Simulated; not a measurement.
Method: PBEsol, scalar-relativistic; no spin polarisation; PAW, 420 eV, Γ-centred 6×6×6 mesh, 0.05 eV Gaussian smearing. The datasets are the program's generated set soft_2.

A compound XI3 has these computed properties.

```yaml
Space_group: Pm-3m (No. 221)
Conventional_cell: a = 6.090 Å, b = 6.090 Å, c = 6.090 Å, α = 90.00°, β = 90.00°, γ = 90.00°
Volume: 56.48 Å³/atom
Band_gap: zero (metallic)
Density_of_states_at_the_Fermi_level: 0.90 states/(eV·atom)
f_electrons_orthogonalised_atomic_orbitals: X 0.62
Formation_energy_from_the_elements_0_K_uncorrected: -0.91 eV/atom
Bulk_modulus_Birch–Murnaghan: 29 GPa
Pressure_derivative_B0′: 4.9
```

Sites: X on 1a, I on 3d.

Q: Which element is X?
A. Pa
B. Ra
C. Ac
D. Th

A: D. X is Th, so the compound is ThI3.

This is a trial structure; measured cells of the compound in the Crystallography Open Database are in space group Cccm. The ideal cubic cell shuts out tilts of the octahedra, which such structures often take.

No spin–orbit coupling, a notable omission for heavy elements. The cell is a metal with an odd number of electrons, and spin polarisation wasn't tried. The program warned that the potential is rough where the density is thin (voids or gaps), so long spacings are poorly fixed.

Run times: 5 of the runs behind this (PBEsol single point; inputs of 4 atoms) needed 6 to 29 s of wall time each (median 6.2 s), on 4 threads of Arm Neoverse N1. Launch command: `dft run input.yaml --threads 4 --pin off --max-ram 4096MiB --backend cpu --events-out ev --progress --plain --runs-dir out`. The hosts were shared, and the program was a development build.
